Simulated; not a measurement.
LaP as a honeycomb monolayer was relaxed with 5 functionals, cell and atoms free, the symmetry of the start kept (meshes: PBE 6×6×1, r2SCAN 6×6×1, PBEsol 6×6×1, LDA 6×6×1, HSE06 6×6×1). Values at 0 K without nuclear motion; spin polarisation is off, and the phase may be a hypothetical one.

The HSE06 result:
```yaml
crystal:
  lattice:
    - [4.80673, 0.00000, 0.00000]
    - [-2.40336, 4.16275, 0.00000]
    - [0.00000, 0.00000, 24.60000]
  atoms:
    - { symbol: La, position: [0.33333, 0.66667, 0.33332] }
    - { symbol: P, position: [0.66667, 0.33333, 0.33335] }
```
The sheet repeats along a and b alone.

In-plane lattice: a = 4.807 Å, b = 4.807 Å, γ = 120.0°; thickness between the outer nuclei 0.00 Å. La is surrounded by 3 P at 2.78 Å; P is surrounded by 3 La at 2.78 Å.

**Question.** What lattice does LDA give?

**Answer.** a = 4.744 Å; the area differs by -2.6 % from HSE06's. La is surrounded by 3 P at 2.74 Å; P is surrounded by 3 La at 2.74 Å.

**Question.** How does the cell change with PBE?

**Answer.** a = 4.815 Å; the area differs by +0.3 % from HSE06's. La is surrounded by 3 P at 2.78 Å; P is surrounded by 3 La at 2.78 Å.

**Question.** Held at the r2SCAN cell, what mean stress do LDA and PBE find, and does its sign point to their own minimum?

**Answer.** Yes. LDA -1.14 N/m, and its relaxed area is -3.2 % from r2SCAN's; PBE -0.08 N/m, and its relaxed area is -0.2 % from r2SCAN's. Compression counts positive, so a positive stress asks for a larger cell.

Timing: 7 timed runs behind this (inputs of 2 atoms) took 3 to 76 s of wall time each (median 8.2 s), on 2 threads of AMD EPYC 7R13 (Zen 3), plus one NVIDIA H100 GPU for 5 of the runs. For example: LDA single point, 3 s on 2 threads; HSE06 relaxation, 76 s on one NVIDIA H100 GPU, with 2 threads. The times give a sense of scale, and aren't a controlled comparison. The hosts were shared, and the program was a development build.
